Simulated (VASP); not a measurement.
## VASP 6.6.1, r²SCAN single-point calculation, CdTe (strained zincblende)

INCAR

```
PREC = Accurate
METAGGA = R2SCAN
NBANDS = 16
LWAVE = .FALSE.
ENCUT = 520
EDIFF = 1E-7
IBRION = -1
ALGO = Normal
NSW = 0
LREAL = .FALSE.
LCHARG = .FALSE.
LASPH = .TRUE.
SIGMA = 0.01
NELM = 120
ISMEAR = 0
ISIF = 2
```

KPOINTS

```
KPOINTS created by Atomic Simulation Environment
0
Gamma
6 6 6
0 0 0
```

KPOINTS_OPT

```
special points
6
Reciprocal
0.0000000000 0.0000000000 0.0000000000 1
-0.5000000000 -0.5000000000 0.0000000000 1
-0.3750000000 -0.3750000000 0.2500000000 1
-0.3750000000 0.0000000000 0.3750000000 1
0.0000000000 0.0000000000 0.5000000000 1
-0.5000000000 -0.2500000000 0.2500000000 1
```

POSCAR

```
Cd Te
 1.0000000000000000
    -0.0790469183000000    3.2799551172000001    3.2799551172000001
     3.2799551172000001   -0.0790469183000000    3.2799551172000001
     3.2009081989000001    3.2009081989000001    0.0000000000000000
 Cd  Te
   1   1
Cartesian
  0.0000000000000000 -0.0000000000000000 -0.0311268585217156
  1.6004540994499998  1.6004540994499998  1.6711044171217155
```

VASP ran with the recommended PBE PAW datasets (18 valence electrons in the cell).

Command

```
mpirun -np 1 vasp_std
```

OSZICAR

```
N       E                     dE             d eps       ncg     rms          rms(c)
DAV:   1     0.583699186805E+02    0.58370E+02   -0.82986E+03  1480   0.989E+02
DAV:   2    -0.474424480794E+02   -0.10581E+03   -0.10053E+03  1728   0.240E+02
DAV:   3    -0.511831019719E+02   -0.37407E+01   -0.37355E+01  1776   0.477E+01
DAV:   4    -0.512119044511E+02   -0.28802E-01   -0.28801E-01  2192   0.382E+00
DAV:   5    -0.512121031138E+02   -0.19866E-03   -0.19866E-03  1856   0.231E-01    0.510E+00
DAV:   6    -0.466470423290E+02    0.45651E+01   -0.28893E+00  1496   0.209E+01    0.660E+00
DAV:   7    -0.466168728366E+02    0.30169E-01   -0.11395E-01  1888   0.355E+00    0.439E+00
DAV:   8    -0.466278045777E+02   -0.10932E-01   -0.81669E-02  1760   0.294E+00    0.908E-01
DAV:   9    -0.466313843591E+02   -0.35798E-02   -0.71828E-03  1968   0.651E-01    0.349E-01
DAV:  10    -0.466311361628E+02    0.24820E-03   -0.20327E-03  1728   0.479E-01    0.626E-02
DAV:  11    -0.466311322283E+02    0.39345E-05   -0.10605E-04  1984   0.134E-01    0.430E-02
DAV:  12    -0.466311458339E+02   -0.13606E-04   -0.55864E-05  1784   0.912E-02    0.218E-02
DAV:  13    -0.466311419764E+02    0.38575E-05   -0.12690E-05  1808   0.435E-02    0.757E-03
DAV:  14    -0.466311422210E+02   -0.24457E-06   -0.32173E-07  1840   0.483E-03    0.556E-03
DAV:  15    -0.466311419075E+02    0.31351E-06   -0.15857E-07  1288   0.534E-03    0.269E-03
DAV:  16    -0.466311419787E+02   -0.71187E-07   -0.55382E-08   928   0.239E-03
   1 F= -.46631142E+02 E0= -.46631142E+02  d E =-.513128E-13
       N       E                     dE             ncg
DAV:   1     0.144522561917E+04   -0.25636E+04      200
DAV:   2     0.863585974764E+03   -0.58164E+03      240
DAV:   3     0.843175994575E+03   -0.20410E+02      232
DAV:   4     0.843012164025E+03   -0.16383E+00      304
DAV:   5     0.843011270168E+03   -0.89386E-03      240
DAV:   6     0.843011242791E+03   -0.27377E-04      288
DAV:   7     0.843011241971E+03   -0.81986E-06      224
DAV:   8     0.843011241939E+03   -0.32169E-07      232
```

From OUTCAR

```
k-points           NKPTS =     46   k-points in BZ     NKDIM =     46   number of bands    NBANDS=     16

   NELECT =      18.0000    total number of electrons

   dimension x,y,z NGX =    36 NGY =   36 NGZ =   36
   dimension x,y,z NGXF=    72 NGYF=   72 NGZF=   72

  energy-cutoff  :      520.00
  volume of cell :       70.53
      direct lattice vectors                 reciprocal lattice vectors
    -0.079046918  3.279955117  3.279955117    -0.148853735  0.148853735  0.152441110
     3.279955117 -0.079046918  3.279955117     0.148853735 -0.148853735  0.152441110
     3.200908199  3.200908199  0.000000000     0.156205667  0.156205667 -0.152441110

 k-points in reciprocal lattice and weights: KPOINTS created by Atomic Simulation Env
   0.00000000  0.00000000  0.00000000       0.005
   0.16666667  0.00000000  0.00000000       0.019
   0.33333333 -0.00000000  0.00000000       0.019
   0.50000000  0.00000000  0.00000000       0.009
   0.16666667  0.16666667  0.00000000       0.009
   0.33333333  0.16666667  0.00000000       0.019
   0.50000000  0.16666667  0.00000000       0.019
  -0.33333333  0.16666667  0.00000000       0.019
   ...

 E-fermi :   1.9568

 k-point     1 :       0.0000    0.0000    0.0000
  band No.  band energies     occupation
      1      -9.5335      2.00000
      2      -6.6674      2.00000
      3      -6.6655      2.00000
      4      -6.6610      2.00000
      5      -6.4106      2.00000
      6      -6.4091      2.00000
      7       1.6629      2.00000
      8       1.7632      2.00000
      9       1.9121      2.00000
     10       2.9193      0.00000
     11       6.6332      0.00000
     12       6.8675      0.00000
     13       7.0662      0.00000
     14       9.6651      0.00000
     15      11.5361      0.00000
     16      11.5694      0.00000

 k-point     2 :       0.1667    0.0000    0.0000
  band No.  band energies     occupation
      1      -9.4419      2.00000
      2      -6.6491      2.00000
      3      -6.6447      2.00000
      4      -6.5817      2.00000
      5      -6.4121      2.00000
      6      -6.4091      2.00000
      7       0.0574      2.00000
      8       1.5357      2.00000
      9       1.7077      2.00000
     10       4.0189      0.00000
     11       6.8070      0.00000
     12       7.1537      0.00000
     13       7.3542      0.00000
     14      10.5744      0.00000
     15      10.7339      0.00000
     16      10.8480      0.00000

 k-point     3 :       0.3333   -0.0000    0.0000
  band No.  band energies     occupation
      1      -9.2588      2.00000
      2      -6.6166      2.00000
      3      -6.6162      2.00000
      4      -6.4113      2.00000
      5      -6.4044      2.00000
      6      -6.3154      2.00000
      7      -1.7511      2.00000
      8       1.1922      2.00000
      9       1.3559      2.00000
     10       4.2235      0.00000
     11       7.4584      0.00000
     12       7.5669      0.00000
     13       8.3065      0.00000
     14      10.3663      0.00000
     15      10.9402      0.00000
     16      11.3557      0.00000

 k-point     4 :       0.5000    0.0000    0.0000
  band No.  band energies     occupation
      1      -9.1688      2.00000
      2      -6.6046      2.00000
      3      -6.6028      2.00000
      4      -6.4075      2.00000
      5      -6.3989      2.00000
      6      -6.0938      2.00000
      7      -2.5544      2.00000
      8       1.0410      2.00000
      9       1.2003      2.00000
     10       4.1398      0.00000
     11       7.4681      0.00000
     12       7.5201      0.00000
     13       9.1787      0.00000
     14      10.7950      0.00000
     15      12.1440      0.00000
     16      12.8233      0.00000

 k-point     5 :       0.1667    0.1667    0.0000
  band No.  band energies     occupation
      1      -9.4076      2.00000
      2      -6.6291      2.00000
      3      -6.6278      2.00000
      4      -6.5770      2.00000
      5      -6.4173      2.00000
      6      -6.4018      2.00000
      7       0.1370      2.00000
      8       1.0625      2.00000
      9       1.3767      2.00000
     10       4.5246      0.00000
     11       5.9583      0.00000
     12       7.6301      0.00000
     13       7.9270      0.00000
     14       9.3688      0.00000
     15      11.4338      0.00000
     16      11.8208      0.00000

 k-point     6 :       0.3333    0.1667    0.0000
  band No.  band energies     occupation
      1      -9.2545      2.00000
      2      -6.6022      2.00000
      3      -6.5957      2.00000
      4      -6.4564      2.00000
      5      -6.3958      2.00000
      6      -6.3307      2.00000
      7      -1.2988      2.00000
      8       0.6710      2.00000
      9       0.9977      2.00000
     10       5.0805      0.00000
     11       6.0390      0.00000
     12       7.8997      0.00000
     13       8.4273      0.00000
     14      10.0942      0.00000
     15      11.9636      0.00000
     16      12.1378      0.00000

 k-point     7 :       0.5000    0.1667    0.0000
  band No.  band energies     occupation
      1      -9.1386      2.00000
      2      -6.5851      2.00000
      3      -6.5818      2.00000
      4      -6.4292      2.00000
      5      -6.3963      2.00000
      6      -6.0618      2.00000
      7      -2.3549      2.00000
      8       0.2066      2.00000
      9       0.9110      2.00000
     10       5.0946      0.00000
     11       6.8561      0.00000
     12       8.2427      0.00000
     13       8.4652      0.00000
     14      11.0780      0.00000
     15      12.1911      0.00000
     16      12.8470      0.00000

 k-point     8 :      -0.3333    0.1667    0.0000
  band No.  band energies     occupation
      1      -9.1717      2.00000
      2      -6.5949      2.00000
      3      -6.5871      2.00000
      4      -6.4159      2.00000
      5      -6.4087      2.00000
      6      -6.1483      2.00000
      7      -2.0812      2.00000
      8       0.0571      2.00000
      9       1.1771      2.00000
     10       5.1761      0.00000
     11       7.2030      0.00000
     12       7.9632      0.00000
     13       8.5627      0.00000
     14      10.9454      0.00000
     15      11.2522      0.00000
     16      12.2852      0.00000

 k-point     9 :      -0.1667    0.1667    0.0000
  band No.  band energies     occupation
      1      -9.3227      2.00000
      2      -6.6265      2.00000
      3      -6.6121      2.00000
      4      -6.4581      2.00000
      5      -6.4148      2.00000
      6      -6.3950      2.00000
      7      -0.8868      2.00000
      8       0.5467      2.00000
      9       1.5875      2.00000
     10       4.9738      0.00000
     11       6.9876      0.00000
     12       7.5517      0.00000
     13       7.6347      0.00000
     14      10.1739      0.00000
     15      11.0741      0.00000
     16      11.8887      0.00000

 k-point    10 :       0.3333    0.3333    0.0000
  band No.  band energies     occupation
      1      -9.1621      2.00000
      2      -6.5562      2.00000
      3      -6.5462      2.00000
      4      -6.4894      2.00000
      5      -6.3873      2.00000
      6      -6.2100      2.00000
      7      -1.5859      2.00000
      8       0.1702      2.00000
      9       0.5506      2.00000
     10       4.7020      0.00000
     11       5.4430      0.00000
     12       9.5326      0.00000
     13       9.7081      0.00000
     14       9.7834      0.00000
     15      12.5111      0.00000
     16      14.1752      0.00000

 k-point    11 :       0.5000    0.3333    0.0000
  band No.  band energies     occupation
      1      -9.0773      2.00000
      2      -6.5390      2.00000
      3      -6.5378      2.00000
      4      -6.4711      2.00000
      5      -6.3874      2.00000
      6      -5.9805      2.00000
      7      -2.2117      2.00000
      8      -0.4001      2.00000
      9       0.4204      2.00000
     10       5.2386      0.00000
     11       5.4666      0.00000
     12       9.2353      0.00000
     13       9.9612      0.00000
     14      11.3879      0.00000
     15      13.0176      0.00000
     16      13.7549      0.00000

 k-point    12 :      -0.3333    0.3333    0.0000
  band No.  band energies     occupation
      1      -9.0827      2.00000
      2      -6.5573      2.00000
      3      -6.5549      2.00000
      4      -6.4389      2.00000
      5      -6.4012      2.00000
      6      -5.9473      2.00000
      7      -2.2466      2.00000
      8      -0.7755      2.00000
      9       0.6995      2.00000
     10       5.4761      0.00000
     11       6.9527      0.00000
     12       9.1296      0.00000
     13       9.2670      0.00000
     14       9.6372      0.00000
     15      11.4299      0.00000
     16      14.4083      0.00000

 ...

  Total        0.0337767      0.0337767      0.0208661      0.4257448      0.0000000      0.0000000
  in kB        0.7672668      0.7672668      0.4739920      9.6711598      0.0000000      0.0000000
  external PRESSURE =       0.6695085 kB  Pullay stress =       0.0000000 kB

 POSITION                                       TOTAL-FORCE (eV/Angst)
 -----------------------------------------------------------------------------------
      3.20091      3.20091      6.52878        -0.000000     -0.000000     -0.001845
      1.60045      1.60045      1.67110         0.000000      0.000000      0.001845
 -----------------------------------------------------------------------------------
    total drift:                               -0.000002     -0.000002      0.000477

  FREE ENERGIE OF THE ION-ELECTRON SYSTEM (eV)
  ---------------------------------------------------
  free  energy   TOTEN  =       -46.6311419787 eV

  energy  without entropy=      -46.6311419787  energy(sigma->0) =      -46.63114198
```

* gap between bands v and c: 1.01 eV
* least direct gap: 1.01 eV
* pressure: 0.1 GPa

Band v is the last that the valence electrons fill when counted band by band, and c is the next.

The run took about 90 s on one core of a shared host (Intel Xeon 6975P-C) and held 0.25 GiB at most.
